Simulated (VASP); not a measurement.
Here is a VASP 6.6.1 calculation.

File INCAR:

```
PREC = Accurate
ENCUT = 600
EDIFF = 1E-8
ISMEAR = 0
SIGMA = 0.03
LREAL = False
LASPH = True
NELM = 80
ALGO = Normal
ISIF = 2
LWAVE = False
LCHARG = False
GGA = PS
LEPSILON = True
KPAR = 4
```

The input KPOINTS:

```
Automatic mesh
0
Monkhorst-Pack
  10 8 6
```

The input POSCAR:

```
ScAlN2                                  
1.0
    1.6990959637      2.9429205408      0.0000000000
    0.0000000000      0.0000000000      4.5070393319
    5.2869268395     -3.0524086327      0.0000000000
  Sc              Al              N             
     2     2     4
Direct
     0.5000000000000782    0.9499194768781488    0.8253817640641525
     0.4999999999999218    0.4499194768781488    0.1746182359358475
     0.0000000000000213    0.9709742268899291    0.3396760673514549
     0.9999999999999787    0.4709742268899290    0.6603239326485452
     0.5000000000001776    0.4325472912182179    0.8191430338680163
     0.9999999999998792    0.4065590050137022    0.3574179782554812
     0.4999999999998224    0.9325472912182179    0.1808569661319836
     0.0000000000001208    0.9065590050137022    0.6425820217445188
```

Potentials or basis: VASP PAW PBE potentials, release 64 (Sc_sv, Al, N).

Launch:

```sh
$ cat potpaw_PBE.64/Sc_sv/POTCAR potpaw_PBE.64/Al/POTCAR potpaw_PBE.64/N/POTCAR > POTCAR
$ mpirun -np 4 vasp_std > vasp.out
```

Question: What does it give for the electronic dielectric tensor (diagonal)?

Answer: 5.87, 6.04, 6.78.

Question: What does it give for the Born charges (mean of the diagonal)?

Answer: Sc +3.21; Al +2.82; N -2.98, -3.04 e.

Born effective charge tensors (e):
atom 1, Sc
```
 2.85  0.21  0.11
 0.21  3.09 -0.06
 0.07 -0.04  3.68
```
atom 2, Sc
```
 2.85  0.21 -0.11
 0.21  3.09  0.06
-0.07  0.04  3.68
```
atom 3, Al
```
 2.78 -0.10 -0.11
-0.10  2.66  0.06
 0.09 -0.05  3.01
```
atom 4, Al
```
 2.78 -0.10  0.11
-0.10  2.66 -0.06
-0.09  0.05  3.01
```
atom 5, N
```
-2.70  0.10 -0.06
 0.10 -2.58  0.03
 0.04 -0.02 -3.65
```
atom 6, N
```
-2.92 -0.21  0.02
-0.21 -3.17 -0.01
-0.06  0.03 -3.04
```
atom 7, N
```
-2.70  0.10  0.06
 0.10 -2.58 -0.03
-0.04  0.02 -3.65
```
atom 8, N
```
-2.92 -0.21 -0.02
-0.21 -3.17  0.01
 0.06 -0.03 -3.04
```

Timing: the VASP run behind this (8 atoms in its input) needed 16 min of wall time on 4 MPI ranks of Intel Xeon Platinum 8259CL (Skylake/Cascade Lake). The host was shared, so the time is rough.
